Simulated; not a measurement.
Below is a relaxed structure of CrCoC6N6. The cell was found from a structure generator's guess, not taken from experiment.

Theory: DFT PBE, scalar-relativistic, plane waves, PAW. Cutoff 420 eV, Γ-centred mesh, Gaussian smearing, collinear spin.

```
Cr Co C N
1.0
     0.00000    5.02565    5.02565
     5.02565    0.00000    5.02565
     5.02565    5.02565    0.00000
Cr Co C N
1 1 6 6
Cartesian
  5.0256 5.0256 5.0256
  0.0000 0.0000 0.0000
  1.8708 5.0256 5.0256
  5.0256 1.8708 5.0256
  5.0256 5.0256 1.8708
  8.1805 5.0256 5.0256
  5.0256 8.1805 5.0256
  5.0256 5.0256 8.1805
  3.0352 5.0256 5.0256
  5.0256 3.0352 5.0256
  5.0256 5.0256 3.0352
  7.0161 5.0256 5.0256
  5.0256 7.0161 5.0256
  5.0256 5.0256 7.0161
```

Formation energies are uncorrected and refer to the elements' standard structures at the same level (N₂ as a molecule).

Question: Find its symmetry and describe it.

Answer: Fm-3m (No. 225). Conventional cell: a = 10.051 Å. Cr is surrounded by 6 N at 1.99 Å; around Co lie 6 C at 1.87 Å; C has 1 N at 1.16 Å and 1 Co at 1.87 Å; around N lie 1 C at 1.16 Å and 1 Cr at 1.99 Å.

Question: What is its formation energy per atom?

Answer: +0.172 eV/atom. A positive value: parting into the elements would lower its energy.

Question: Is it a metal?

Answer: No, the gap on the 6×6×6 mesh is 2.19 eV.

Question: Which magnetic moments does it keep?

Answer: 0.21 μB per atom net, the space between the atoms included; by site: Cr 2.2 μB.

Question: From what recipe could a structure generator have reached it?

Answer: One such recipe: cyanide-bridged rock-salt net of two metals, 0 guest cations a cell (Fm-3m, No. 225). Other recipes can lead to the same cell.

The last run used collinear spin, a 6×6×6 mesh for its 14-atom cell and Gaussian smearing of 0.02 eV. Kohn–Sham gaps at this level usually fall short of measured ones. The reference form of C is held partly by dispersion forces, which this level lacks. The magnetic state reached may not be the lowest. Symmetry constrained the relaxation, so the result can be a saddle point.

Wall time of the runs with 14 atoms in the input, where recorded: PBE single point, 22 s; PBE cell relaxation, 3.6 min. They ran on one thread of Intel Xeon Platinum 8488C (Sapphire Rapids). Launch command: `dft run input.yaml --threads 1 --pin off --max-ram 2560MiB --backend cpu --events-out ev --progress --plain --runs-dir out`. Each time covers all that its run computed. The hosts were shared, and the program was a development build.
